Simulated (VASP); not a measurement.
Write the native input for VASP 6.6.1 that does the following.

```yaml
Task: work function
Functional: PBE
Potentials_or_basis: VASP PAW PBE potentials, release 64 (Li_sv, O)
Cutoff: 520 eV
k_mesh: 9 × 9 × 1
Occupations: gaussian, width 0.03 eV
Spin: no spin polarisation
Dipole_correction: yes
Further_INCAR_settings: ALGO = Normal; EDIFF = 1e-06
```

The structure of Li2O lies in POSCAR:

```
Li2O                                    
1.0
    3.2526912000      0.0000000000      0.0000000000
   -1.6263456000      2.8169132000      0.0000000000
    0.0000000000      0.0000000000     20.6395000000
  Li              O             
     6     3
Direct
     1.0000000000000000    1.0000000000000000    0.3391514134728744
     0.3333330000000032    0.6666669999999968    0.4023690167270430
     0.6666669999999968    0.3333330000000032    0.4675588798876970
     0.0000000000000000    0.0000000000000000    0.5324411201123030
     0.3333330000000032    0.6666669999999968    0.5976309832729569
     0.6666669999999968    0.3333330000000032    0.6608485865271256
     0.6666669999999968    0.3333330000000032    0.3694914549322220
     0.3333330000000032    0.6666669999999968    0.4999975799999987
     0.0000000000000000    0.0000000000000000    0.6305037050677754
```

The cell was built by a generator and needn't be a form met in nature.

The input as run:

INCAR

```
SYSTEM = Li2O
PREC = Accurate
ENCUT = 520
EDIFF = 1E-6
ISMEAR = 0
SIGMA = 0.03
LREAL = .FALSE.
LASPH = .TRUE.
NELM = 60
ALGO = Normal
ISIF = 2
LWAVE = .FALSE.
LCHARG = .TRUE.
LDIPOL = .TRUE.
IDIPOL = 3
DIPOL = 0.5 0.5 0.500
GGA = PE
LVHAR = .TRUE.
LVACPOTAV = .TRUE.
KPAR = 2
```

KPOINTS

```
Automatic mesh
0
G
  9 9 1
  0 0 0
```

Potentials or basis: VASP PAW PBE potentials, release 64 (Li_sv, O).

Launch:

```console
$ cat potpaw_PBE.64/Li_sv/POTCAR potpaw_PBE.64/O/POTCAR > POTCAR
$ mpirun -np 2 vasp_std > vasp.out
```

It gave:

```json
{
 "Largest force": "0.010 eV/Å",
 "Band gap on the k mesh": "2.91 eV, direct",
 "Ionisation potential of the upper face": "3.91 eV"
}
```

It took 84 s on 2 MPI ranks on AMD EPYC 7R43 64-Core Processor (Zen 3) (shared host), peak memory 0.27 GiB a rank.
